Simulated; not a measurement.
# ThSi2 (AlB2 type): zero-pressure volume and bulk modulus with PBEsol + D3(BJ)

The task here is to estimate one member of a computed series from the others.

Method: DFT PBEsol + D3(BJ), scalar-relativistic, plane waves, PAW.

15 further runs of the same task are left out: 15 set aside as unsound or not needed.

## The system as given

Symmetry: P6/mmm, No. 191, hexagonal system. The conventional cell has a = 4.124 Å, b = 4.124 Å, c = 4.150 Å, α = 90.00°, β = 90.00°, γ = 120.00°. Around Th (site symmetry 6/mmm) lie 12 Si at 3.16 Å. Around Si (site symmetry -6m2) lie 3 Si at 2.38 Å and 6 Th at 3.16 Å.

Structure file:

```cif
data_structure
_symmetry_space_group_name_H-M 'P 1'
_symmetry_Int_Tables_number 1
_cell_length_a 4.1243
_cell_length_b 4.1243
_cell_length_c 4.1495
_cell_angle_alpha 90.000
_cell_angle_beta 90.000
_cell_angle_gamma 120.000
_cell_volume 61.13
loop_
_atom_site_label
_atom_site_type_symbol
_atom_site_fract_x
_atom_site_fract_y
_atom_site_fract_z
_atom_site_occupancy
Th1 Th 0.00000 0.00000 0.00000 1
Si1 Si 0.33333 0.66667 0.50000 1
Si2 Si 0.66667 0.33333 0.50000 1
```

An earlier run on this cell at PBE gave 0.37 GPa at 20.375 Å³/atom (8×8×6 mesh), metallic.

Set-up of the first run:

input.yaml

```yaml
crystal:
  lattice:
    - [4.1242634315, 0.0, 0.0]
    - [-2.0621317158, 3.5717169035, 0.0]
    - [0.0, 0.0, 4.1495172759]
  atoms:
    - { symbol: Th, position: [0.0, 0.0, 0.0] }
    - { symbol: Si, position: [0.3333333333, 0.6666666667, 0.5] }
    - { symbol: Si, position: [0.6666666667, 0.3333333333, 0.5] }
basis:
  ecutwfc: 420
  ecutrho_ratio: 4
kpoints:
  mp_grid: { grid: [8, 8, 6] }
hamiltonian:
  xc: pbesol
  dispersion: d3bj
scf:
  occupations: { method: gaussian, width: 0.05 }
output:
  forces: true
  stress: true
  eigenvalues: true
relax:
  f_tol: 0.02
  max_steps: 40
  cell: { stress_tol: 0.2, fix: [volume] }
```

Launch:

```sh
dft run input.yaml --threads 4 --pin off --max-ram 6144MiB --backend cpu --events-out ev --progress --plain --runs-dir out
```

Among the steps run: At the given cell; Stepping to 19.489 Å³/atom; Stepping to 19.254 Å³/atom; Volume × 1.02 of the new zero; Volume × 1.04 of the new zero; Volume × 1.06 of the new zero; Volume × 1.08 of the new zero.

One table of the session follows, with a row left open; its other results are not shown here.

It belongs to the step «Energy and pressure against volume». 

| volume (Å³/atom) | energy (meV/atom) | pressure (GPa) |
| --- | --- | --- |
| 19.254 | 0.00 | -0.05 |
| 19.640 | 3.13 | -2.50 |
| 20.025 | ? | ? |
| 20.410 | 25.61 | -6.69 |
| 20.795 | 43.95 | -8.46 |

**Question.** Estimate the row for volume (Å³/atom) = 20.025.

Worked estimate for «energy (meV/atom)». A straight line through the neighbours (19.640, 3.13) and (20.410, 25.61) gives 3.13 + (25.61 − 3.13) × (20.025 − 19.640) / (20.410 − 19.640) = 14.37; a parabola fitted to 4 rows on both sides gives 11.83.

The run gave: energy (meV/atom): 11.83; pressure (GPa): -4.71. In «energy (meV/atom)» the line misses by +2.54 and the parabola by 0.00.

Cost: 8 of the runs behind this (inputs of 3 atoms) took 1.6 to 3.3 s of wall time each (median 1.7 s), on 4 threads of Arm Neoverse V1. Of these: PBE fixed-volume relaxation, 3.3 s. The hosts were shared, and the program was a development build.
